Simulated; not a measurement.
Computed with DFT PBE, scalar-relativistic, plane waves, PAW. Settings: cutoff 420 eV, Γ-centred meshes spaced at most about 0.3 Å⁻¹, and about 0.25 Å⁻¹ or finer for metals (2π included), Gaussian smearing. No spin polarisation.

These are static total energies at zero pressure.

**Question.** Order these relaxed structures of In3BiN2 by energy, lowest first, with the energy over the lowest of them.
A.

```
CELL_PARAMETERS angstrom
3.23608 1.86835 9.00719
-3.23608 1.86835 9.00719
0.00000 -3.73671 9.00719
ATOMIC_POSITIONS crystal
In 0.50000 0.50000 0.00000
In 0.00000 0.50000 0.50000
In 0.50000 0.00000 0.50000
Bi 0.00000 0.00000 0.00000
N 0.52040 0.52040 0.52040
N 0.47960 0.47960 0.47960
```

B.

```
CELL_PARAMETERS angstrom
6.31492 0.00000 0.00000
3.13075 5.51955 0.00000
3.11247 1.77531 9.29610
ATOMIC_POSITIONS crystal
In 0.52748 0.96770 0.96237
In 0.01536 0.45580 0.99835
In 0.49208 0.43314 0.06893
Bi 0.02615 0.96563 0.96716
N 0.45860 0.65412 0.44986
N 0.48032 0.52361 0.55332
```

C.

```
CELL_PARAMETERS angstrom
3.07675 -5.84479 0.00000
3.07675 5.84479 0.00000
0.00000 0.00000 3.25459
ATOMIC_POSITIONS crystal
In 0.50000 0.50000 0.50000
In 0.00000 0.50000 0.00000
In 0.50000 0.00000 0.00000
Bi 0.00000 0.00000 0.00000
N 0.30718 0.69282 0.50000
N 0.69282 0.30718 0.50000
```

D.

```
CELL_PARAMETERS angstrom
3.39653 0.00000 0.00000
-1.69827 2.94148 0.00000
0.00000 0.00000 11.29002
ATOMIC_POSITIONS crystal
In 0.33333 0.66667 0.25906
In 0.66667 0.33333 0.74094
In 0.00000 0.00000 0.50000
Bi 0.00000 0.00000 0.00000
N 0.33333 0.66667 0.61823
N 0.66667 0.33333 0.38177
```

E.

```
CELL_PARAMETERS angstrom
3.11520 -5.56488 0.00000
3.11520 5.56488 0.00000
0.00000 0.00000 6.35896
ATOMIC_POSITIONS crystal
In 0.00000 0.50000 0.00000
In 0.50000 0.00000 0.00000
In 0.00000 0.00000 0.50000
Bi 0.00000 0.00000 0.00000
N 0.54998 0.45002 0.50000
N 0.45002 0.54998 0.50000
```

**Answer.** B (0 meV/atom), A (15 meV/atom), D (90 meV/atom), E (143 meV/atom), C (176 meV/atom). Forms: B P1; A R-3m; D P-3m1; E Cmmm; C Cmmm. Counting N atoms around Bi and In (those within 1.25 times the shortest such distance or 1.15 times the sum of covalent radii; a plus sign parts nearer from farther groups; the shortest distance is added where it exceeds 1.18 times the sum of covalent radii; a slash parts the counts of unlike sites): B has In 1+3 from 4.3 Å/2+2 from 4.5 Å/2+3 from 4.5 Å, Bi 6 from 5.0 Å; A has In 2+2 from 4.4 Å, Bi 6+6 from 5.4 Å; D has In 3/6, Bi 6+6 from 4.7 Å; E has In 4 from 3.2 Å/4+4 from 4.2 Å, Bi 8 from 4.5 Å; C has In 2/4, Bi 12 from 3.9 Å. B holds N–N pairs as short as in free N₂ molecules (shortest 1.10 Å); A holds N–N pairs as short as in free N₂ molecules (shortest 1.10 Å); E holds N–N pairs as short as in free N₂ molecules (shortest 1.11 Å) (bonds between like non-metal atoms; other contacts aren't counted). Origin: A, C, D and E, invented; B, invented, then shaken at random and relaxed again. Even the lowest of the cells shown lies +0.24 eV/atom against the elements.

The k mesh leaves some 4 meV/atom of noise in the energy of each metallic cell. No dispersion correction is applied, so the spacing and binding between layers, chains or molecules are poorly described (P1, R-3m), and this can change margins and order among such cells. These runs have no spin–orbit coupling, which can matter for Bi. Cells relaxed within their symmetry can be saddle points. Some candidate types were left out of the draw beforehand, so a known form may be missing.
